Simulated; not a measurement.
An input:

```yaml
crystal:
  lattice:
    - [4.2154742936, 0.0, 0.0]
    - [-2.1077371468, 3.6507078272, 0.0]
    - [0.0, 0.0, 2.6001574728]
  atoms:
    - { symbol: Ir, position: [0.0, 0.0, 0.0] }
    - { symbol: Ir, position: [0.3333333333, 0.6666666667, 0.5] }
    - { symbol: Ir, position: [0.6666666667, 0.3333333333, 0.5] }
hamiltonian:
  xc: pbesol
  pseudopotentials:
    kind: paw
    paw:
      Ir: "pseudopotentials/Ir.paw"
basis:
  ecutwfc: 420
  fft_grid_basis: typed
kpoints:
  mp_grid: { grid: [11, 11, 15], shift: [0, 0, 0] }
magnetization:
  spin_polarized: false
scf:
  occupations: { method: fermi_dirac, width: 0.1 }
output:
  stress: true
```

Terminal output

```
Warning: the record states the generating functional pbe (its physics header spells it `PBE`), which answers neither for hamiltonian.xc's functional nor for the pbesol family's — results may be inconsistent (PPs are generated against a specific XC)
Engine: dft, aarch64-unknown-linux-gnu
Pseudopotentials: kind: paw
Pseudopotential: Ir, paw, valence charge 17, recommended cutoff 420 eV (normal) 
Functional definition: PBEsol
  exchange = pbesol_x
  correlation = pbesol_c
Crystal: 3 atoms, lattice volume = 40.015 Å³
Basis set: ecut = 420 eV, 783 PW (Γ)
Bands: 31, of which v1, the nominal top of the filled ones, is band 26 counted from 1 (25 counted from 0)
Symmetry: 24 space group operations
Space group: P6/mmm (ITA 191), of the structure as read, at distance tolerance 3.4e-5 Å
k-points: 128 of 1815
Non-local potential: Ir, projectors of the file, l = 0: 3, l = 1: 2, l = 2: 2, l = 3: 1
PAW form: soft (Blöchl's): semilocal exchange-correlation on the pseudo side does not see the compensation charge
PAW frozen core: Ir, regenerated for the run's functional, and the local potential with it (the file was generated under x = pbe(κ = 0.804, μ = 0.2195149727645171), c = pbe(β = 0.06672455060314922))
PAW one-centre angular grid: Ir, 590 points (default); XC on 64 Gauss nodes
Initial density: superposition of atomic densities (neutral atoms: chi_scale 0, normalization atom), corrected by the library's trained network
Initial wavefunctions: pseudopotential atomic-orbital guess
Functional: x = pbesol(κ = 0.804, μ = 0.12345679012345678), c = pbesol(β = 0.046)
SCF iter   1: F=—  HF=-35395.735206 eV  |F-HF|=—  |Δ(HF+E_count)|=         —  Δρ=1.04e-2  dr2=2.00e-2  ethr=1.77e-3  ⟨swp⟩=5.4  Hψ=14120  notcnv=0
SCF iter   2: F=—  HF=-35395.733870 eV  |F-HF|=—  |Δ(HF+E_count)|=   1.34e-3  Δρ=6.01e-3  dr2=7.82e-3  ethr=3.91e-5  ⟨swp⟩=2.0  Hψ=5692  notcnv=0
SCF iter   3: F=—  HF=-35395.732843 eV  |F-HF|=—  |Δ(HF+E_count)|=   1.03e-3  Δρ=4.54e-4  dr2=7.53e-5  ethr=1.53e-5  ⟨swp⟩=2.1  Hψ=5419  notcnv=0
SCF iter   4: F=—  HF=-35395.732833 eV  |F-HF|=—  |Δ(HF+E_count)|=   9.70e-6  Δρ=2.17e-4  dr2=1.89e-5  ethr=1.48e-7  ⟨swp⟩=2.1  Hψ=6637  notcnv=0
iter 5 did not close the SCF: its close was put off for the readings that it lacked (scf_convergence_deferred on its scf_iter line)
SCF iter   5: F=-35395.732828 eV  HF=-35395.732828 eV  |F-HF|=3.10e-8  |Δ(HF+E_count)|=   5.17e-6  Δρ=2.49e-5  dr2=8.68e-8  ethr=3.71e-8  ⟨swp⟩=2.5  Hψ=6297  notcnv=0
SCF iter   6: F=-35395.732828 eV  HF=-35395.732828 eV  |F-HF|=1.38e-9  |Δ(HF+E_count)|=   2.10e-9  Δρ=3.43e-6  dr2=2.36e-9  ethr=1.70e-10  ⟨swp⟩=2.0  Hψ=13574  notcnv=0
SCF 1 converged in 6 iterations: F = -35395.732828 eV  dr2 = 2.36e-9
SCF converged after 6 iterations
Free energy (F): -35395.732828 eV
Harris-Foulkes:  -35395.732828 eV  (|F-HF|=1.38e-9)
Internal energy: -35395.603334 eV  (E = F + TS)
E sigma→0 (E₀):  -35395.668081 eV
Entropy (-TS):   -0.129493 eV (-43.164 meV/atom)
Fermi energy:    27.610431 eV
--- Per-component energies (eV) ---
  E_band       = -168.702221
  E_kinetic    = 1882.301502
  E_local      = -3025.725254  (includes V_loc(G=0)·N_el)
  E_nonlocal   = 229.902087
  E_hartree    = 1177.532882
  E_xc         = -803.549036
  E_vxc        = -904.432559  (∫ρ·V_xc dr)
  E_paw        = -27267.970277  (= ΣΔE_a)
  E_vpaw       = -705.812530  (= ΣTr[D̂ρ^β])
  E_aug_tail   = 0.000170  (compensation charges beyond the density's cutoff)
  E_ewald      = -7588.891262
  E_core_change = 0.795854  (= ΣΔE_core)
  E_smearing   = -0.129493  (= −TS)
  E_closure    = 0.000000  (closes the sum)
  Σ components = -35395.732828   (vs F -35395.732828, Δ=0.00e0)
--- Stress (GPa, compression-positive) ---
       38.170459       0.000000       0.000000
        0.000000      38.170459       0.000000
        0.000000       0.000000      33.895357
  P = ⅓ Tr σ = 36.7454 GPa (367.454 kbar)
```

The PBEsol equation of state behind this (3 atoms in its input) took 5 s of wall time on 2 threads (processor not recorded). The program was a development build.
